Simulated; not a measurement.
# Structures of Au3Cl: which is lowest?

Plane-wave DFT with scalar-relativistic PAW potentials, cutoff 420 eV, Γ-centred meshes chosen by cell and gap, Gaussian smearing with energies taken to zero width. Every cell was relaxed (cell and atoms) in a run of its own, within the symmetry of its start. Functional: PBE.

Relaxed structures (starts from databases or built by putting these elements on another compound's sites):
A. Pm-3n, 8 atoms in the computed cell, a = 5.404 Å; sites (symmetry × multiplicity) Au -4m.2 × 6, Cl m-3. × 2; start: built
B. Pm-3m, 4 atoms in the computed cell, a = 4.227 Å; sites (symmetry × multiplicity) Au 4/mm.m × 3, Cl m-3m × 1; start: built

Problem. Rank them by energy. Could pressure change the order?

Solution.
```csv
structure,group,E − E(lowest) (meV/atom),V (Å³/atom),gap on mesh (eV)
B,Pm-3m,0.0,18.88,0.00
A,Pm-3n,151,19.72,0.00
```

B is lowest, 151 meV/atom under A. The lowest is also the densest of these, so pressure wouldn't bring one of the others in at first order. Other structures may lie lower than all of these, and vibrations aren't counted.

Spin-orbit coupling is left out, which matters for the bands of heavy elements.

Cost: of two timed runs behind this (PBE cell relaxation; inputs of 4 to 8 atoms), the shorter took 54 s of wall time and the longer 82 s, on one thread of Arm Neoverse V2. Launch command: `dft run input.yaml --threads 1 --pin off --max-ram 2560MiB --backend cpu --events-out ev --progress --plain --runs-dir out`. The hosts were shared, and the program was a development build.
